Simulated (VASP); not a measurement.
Co3Sn, 8 atoms in the cell. It takes space group Pm-3n (No. 223, cubic). The conventional cell has a = 4.919 Å, b = 4.919 Å, c = 4.919 Å, α = 90.00°, β = 90.00°, γ = 90.00°. Sn (site symmetry m-3) is surrounded by 12 Co at 2.75 Å. Around Co (site symmetry -4m2) lie 2 Co at 2.46 Å and 4 Sn at 2.75 Å. The cell was built by a generator and needn't be a form met in nature.

```yaml
Program: VASP 6.6.1
Task: density of states
Functional: PBEsol
Potentials_or_basis: VASP PAW PBE potentials, release 64 (Sn_d, Co)
Cutoff: 520 eV
k_mesh: 7 × 7 × 7
Occupations: fermi-dirac, width 0.0157 eV
Spin: no spin polarisation
Dipole_correction: no
k_mesh_for_the_DOS: 11 × 11 × 11
Occupations_for_the_DOS: tetrahedron
Further_INCAR_settings: ALGO = Fast; EDIFF = 1e-07
```

Potentials or basis: VASP PAW PBE potentials, release 64 (Sn_d, Co).

Launch:

```console
$ cat potpaw_PBE.64/Sn_d/POTCAR potpaw_PBE.64/Co/POTCAR > POTCAR
$ cp INCAR.step1 INCAR
$ cp KPOINTS.step1 KPOINTS
$ mpirun -np 1 vasp_std > vasp.out
$ cp INCAR.step2 INCAR
$ cp KPOINTS.step2 KPOINTS
$ mpirun -np 1 vasp_std > vasp.out
```

Hardware: 1 thread of Intel(R) Xeon(R) Platinum 8488C (Sapphire Rapids), on a shared host.

How long does it take, and how much memory?

Wall time 8.7 min on 1 thread of Intel(R) Xeon(R) Platinum 8488C (Sapphire Rapids) (shared host), peak memory 0.4 GiB. Counts: scf iterations 14, k points 56.
